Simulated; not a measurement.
Method: DFT PBE, scalar-relativistic, plane waves, PAW. All cells share a 420 eV cutoff and Γ-centred k meshes spaced at most about 0.3 Å⁻¹ (about 0.25 or finer for metals, 2π included). No spin polarisation.

Energies over the elements count from the elements' standard structures at the same level (O₂ as a molecule), with no fitted energy shifts.

All energies are static (0 K, no zero-point motion). The comparison covers the computed candidates alone.

A search for Ga₂GeO₃ gave 6 distinct relaxed structures. Coordination counts O atoms around Ga and Ge (those within 1.25 times the shortest such distance or 1.15 times the sum of covalent radii; the shortest distance is added where it is long for a bond). Cells relaxed within their symmetry can be saddle points.

Q: What is the best candidate for Ga₂GeO₃?

A: The one with space group P6/mmm (No. 191), reached from: random cell. It has a = 5.506 Å, c = 2.789 Å, 12.2 Å³/atom, no gap on the mesh. Around Ga lie 6 O at 2.11 Å; Ge is surrounded by 6 O at 2.75 Å and 2 Ge at 2.79 Å; around O lie 4 Ga at 2.11 Å, 2 Ge at 2.75 Å and 6 O at 2.75–2.79 Å. Its energy over the elements is −0.89 eV/atom. It lies below the elements, which doesn't yet make it stable against other compounds or structures. An observed structure of this formula, if there is one, may be missing.

```cif
data_structure
_symmetry_space_group_name_H-M 'P6/mmm'
_symmetry_Int_Tables_number 191
_cell_length_a 5.5063
_cell_length_b 5.5063
_cell_length_c 2.7889
_cell_angle_alpha 90.000
_cell_angle_beta 90.000
_cell_angle_gamma 120.000
_cell_volume 73.23
loop_
_atom_site_label
_atom_site_type_symbol
_atom_site_symmetry_multiplicity
_atom_site_Wyckoff_symbol
_atom_site_fract_x
_atom_site_fract_y
_atom_site_fract_z
_atom_site_occupancy
Ga1 Ga 2 c 0.33333 0.66667 0.00000 1
Ge1 Ge 1 b 0.00000 0.00000 0.50000 1
O1 O 3 g 0.50000 0.00000 0.50000 1
```

Q: How much higher is the R-3m structure with 13.1 Å³/atom and coordination Ga 3, Ge 6 (reached from: Ce2AlFe3 type (R-3m))?

A: 97 meV/atom. It has no gap on its mesh.

Q: How much higher is the P6/mmm structure with 12.2 Å³/atom and coordination Ga 6, Ge 12 from 3.1 Å (reached from: YCo3Ni2 type (P6/mmm))?

A: 119 meV/atom. It has no gap on its mesh.
